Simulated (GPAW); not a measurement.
The system is GaF.

```xyz
2
Lattice="2.8877 0.0000 0.0000 0.0000 2.8877 0.0000 0.0000 0.0000 3.9161" Properties=species:S:1:pos:R:3 pbc="T T T"
Ga    0.0000    0.0000    0.0000
F     1.4438    1.4438    1.9581
```

The cell was built by a generator and needn't be a form met in nature.

```yaml
Program: GPAW 26.7.0
Task: relaxation of cell and atoms
Functional: RPBE
Potentials_or_basis: the program's PAW data sets (release 1.2.1) made for this functional
Cutoff: 800 eV
Basis: pw
k_mesh: 9 × 9 × 7
Occupations: fermi-dirac, width 0.05 eV
Spin: no spin polarisation
```

At the start: pressure -2.6 GPa; volume 16.33 Å³/atom.

Question: Where does the relaxation end?

Answer: Over 10 steps the energy falls by 129.5 meV/atom and the volume is 16.30 Å³/atom (-0.2 %); space group Pm-3m (No. 221, to 0.05 Å).

The path:
```tsv
step	energy change (eV)	largest force (eV/Å)	pressure (GPa)	volume (Å³)
1	0.0000	0.0000	-2.56	32.65
2	-0.0241	0.0000	-2.23	32.47
3	-0.1756	0.0000	1.65	30.68
4	-0.1942	0.0000	3.03	30.19
5	-0.2047	0.0000	3.53	30.08
6	-0.2204	0.0000	3.39	30.29
7	-0.2367	0.0000	2.30	30.92
8	-0.2466	0.0000	1.35	31.53
9	-0.2577	0.0000	0.17	32.43
10	-0.2590	0.0000	-0.02	32.59
```

Final structure:
```yaml
crystal:
  lattice:
    - [3.19641, 0.00000, 0.00000]
    - [0.00000, 3.19641, 0.00000]
    - [0.00000, 0.00000, 3.18983]
  atoms:
    - { symbol: Ga, position: [0.00000, 0.00000, 0.00000] }
    - { symbol: F, position: [0.50000, 0.50000, 0.50000] }
```

Caveat: the data sets keep Ga 3d, Li 1s and Be 1s frozen, and some such compounds lay over 1.5 % in volume off other programs; the real-space grid changes only in steps as the cell moves.

The RPBE cell relaxation behind this (2 atoms in its input) took 3.3 min on one thread of Arm Neoverse V1. The host was shared with other jobs, which can slow a run.
